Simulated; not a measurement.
Method: DFT PBE, scalar-relativistic, plane waves, PAW, and for the lanthanide a 4f-in-core norm-conserving potential. All cells share a 660 eV cutoff and Γ-centred k meshes spaced at most about 0.3 Å⁻¹ (about 0.25 or finer for metals, 2π included). No spin polarisation in the final relaxations.

These are static total energies at zero pressure. All come from trial cells, and lower structures may exist.

Task: Order these relaxed structures of PrN by energy, lowest first, with the energy over the lowest of them.
A.

Space group P-6m2 (No. 187). a = 3.545 Å, b = 3.545 Å, c = 3.224 Å, α = 90.00°, β = 90.00°, γ = 120.00°
```csv
atom,site,symmetry,x,y,z
Pr,1b,-6m2,0.0000,0.0000,0.5000
N,1e,-6m2,0.6667,0.3333,0.0000
```

B.

Space group Cmmm (No. 65). a = 3.784 Å, b = 5.723 Å, c = 3.349 Å, α = 90.00°, β = 90.00°, γ = 90.00°
```
atom  site  symmetry       x       y       z
  Pr    2c       mmm  0.5000  0.0000  0.5000
   N    2a       mmm  0.0000  0.0000  0.0000
```

C.

Space group Fm-3m (No. 225). a = 5.218 Å, b = 5.218 Å, c = 5.218 Å, α = 90.00°, β = 90.00°, γ = 90.00°
```
atom  site  symmetry       x       y       z
  Pr    4a      m-3m  0.0000  0.0000  0.0000
   N    4b      m-3m  0.5000  0.0000  0.0000
```

D.

Space group P4mm (No. 99). a = 3.233 Å, b = 3.233 Å, c = 3.285 Å, α = 90.00°, β = 90.00°, γ = 90.00°
```
atom  site  symmetry       x       y       z
  Pr    1b       4mm  0.5000  0.5000  0.1623
   N    1a       4mm  0.0000  0.0000  0.4815
```

Result: C (0 meV/atom), A (363 meV/atom), B (657 meV/atom), D (707 meV/atom). Forms: C rock salt type, Fm-3m; A tungsten carbide type, P-6m2; B Cmmm; D P4mm. Counting N atoms around Pr (those within 1.25 times the shortest such distance or 1.15 times the sum of covalent radii): C has Pr 6; A has Pr 6; B has Pr 4; D has Pr 4.

Cells relaxed within their symmetry can be saddle points. The part of the Crystallography Open Database at hand lists PrN in space group No. 225; sharing a group (Fm-3m) doesn't make a cell the listed structure. Some types were kept out of the candidates beforehand, so the set may lack a known form.

The lanthanide is trivalent by construction, without f bands, f moments or other valences.

Timing: 4 of the runs behind this (PBE cell relaxation; inputs of 2 atoms) took 53 s to 6 min of wall time each, on one thread of AMD EPYC 7R43 (Zen 3). Launch command: `dft run input.yaml --threads 1 --pin off --max-ram 2560MiB --backend cpu --events-out ev --progress --plain --runs-dir out`. The hosts were shared, and the program was a development build.
